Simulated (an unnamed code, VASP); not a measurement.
# Ni: VASP beside the unnamed code

```
Ni
1.0
     3.97758    0.00000    0.00000
    -1.98879    3.44469    0.00000
     0.00000    0.00000    2.39420
Ni
3
Direct
  0.00000 0.00000 0.00000
  0.33333 0.66667 0.50000
  0.66667 0.33333 0.50000
```

Alike in both runs: task single point; functional RPBE; k mesh 10 × 10 × 15; occupations fermi-dirac, width 0.1 eV; no spin polarisation.

|  | VASP | unnamed code |
| --- | --- | --- |
| version | VASP 6.6.1 | unnamed code |
| potentials or method | VASP PAW PBE potentials, release 64 (Ni) | plane waves (420 eV) with PAW, scalar-relativistic |
| plane-wave cutoff (eV) | 520 | 420 |
| valence electrons in the cell | 30 | 54 |

```csv
,VASP,unnamed code,unnamed code less VASP
pressure (GPa),7.9,7.8,-0.13
largest component of the traceless stress (GPa),0.36,0.28,-0.082
```

The two sets of potentials don't hold the same shells in valence.

Caveats: the PAW data sets were made with another functional, which shifts forces and pressure a little (VASP); the run has no spin polarisation. Spin polarisation is off, so any magnetic state and its effect on volume and gap are missing.
